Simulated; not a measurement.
Computed with DFT PBE, scalar-relativistic, plane waves, PAW. All cells share a 420 eV cutoff and Γ-centred k meshes spaced at most about 0.3 Å⁻¹ (about 0.25 or finer for metals, 2π included). No spin polarisation.

All energies are static (0 K, no zero-point motion).

Compare these two cells of Ge4IrW, each relaxed at this level.

A.

```
CELL_PARAMETERS angstrom
4.69256 0.00000 0.00000
-2.34628 4.06387 0.00000
0.00000 0.00000 5.24731
ATOMIC_POSITIONS crystal
Ge 0.33333 0.66667 0.74943
Ge 0.33333 0.66667 0.25057
Ge 0.66667 0.33333 0.74943
Ge 0.66667 0.33333 0.25057
Ir 0.00000 0.00000 0.50000
W 0.00000 0.00000 0.00000
```

B.

```
CELL_PARAMETERS angstrom
0.00000 3.69013 3.69013
3.69013 0.00000 3.69013
3.69013 3.69013 0.00000
ATOMIC_POSITIONS crystal
Ge 0.62462 0.62462 0.12613
Ge 0.62462 0.12613 0.62462
Ge 0.12613 0.62462 0.62462
Ge 0.62462 0.62462 0.62462
Ir 0.25000 0.25000 0.25000
W 0.00000 0.00000 0.00000
```

**Question.** Which form is favoured at zero pressure, and by what margin per atom?

**Answer.** A is lower, by 0.40 eV/atom. A has space group P6/mmm (No. 191), 16.7 Å³/atom and no gap on its mesh; B has space group F-43m (No. 216), 16.7 Å³/atom and no gap. A and B both hold Ge–Ge bonds in all directions. Even the lower one lies +0.58 eV/atom against the reference forms of the elements (uncorrected), so neither is stable at this level. In A, around Ge lie 5 Ge at 2.62–2.71 Å, 3 Ir at 3.01 Å and 3 W at 3.01 Å; Ir has 2 W at 2.62 Å and 12 Ge at 3.01 Å; around W lie 2 Ir at 2.62 Å and 12 Ge at 3.01 Å. In B, Ge has 6 Ge at 2.60–2.62 Å, 3 Ir at 3.06 Å and 3 W at 3.06 Å; Ir has 12 Ge at 3.06 Å and 4 W at 3.20 Å; W is surrounded by 12 Ge at 3.06 Å and 4 Ir at 3.20 Å. Both come from invented guesses. The lowest form computed isn't among them: it has space group P-6m2 (No. 187), 16.7 Å³/atom and lies 0.43 eV/atom below the best shown.

These runs have no spin–orbit coupling, which can matter for Ir and W. Cells relaxed within their symmetry can be saddle points. Some structure types and database cells were kept out of the candidates from the start, so a known form may be missing.
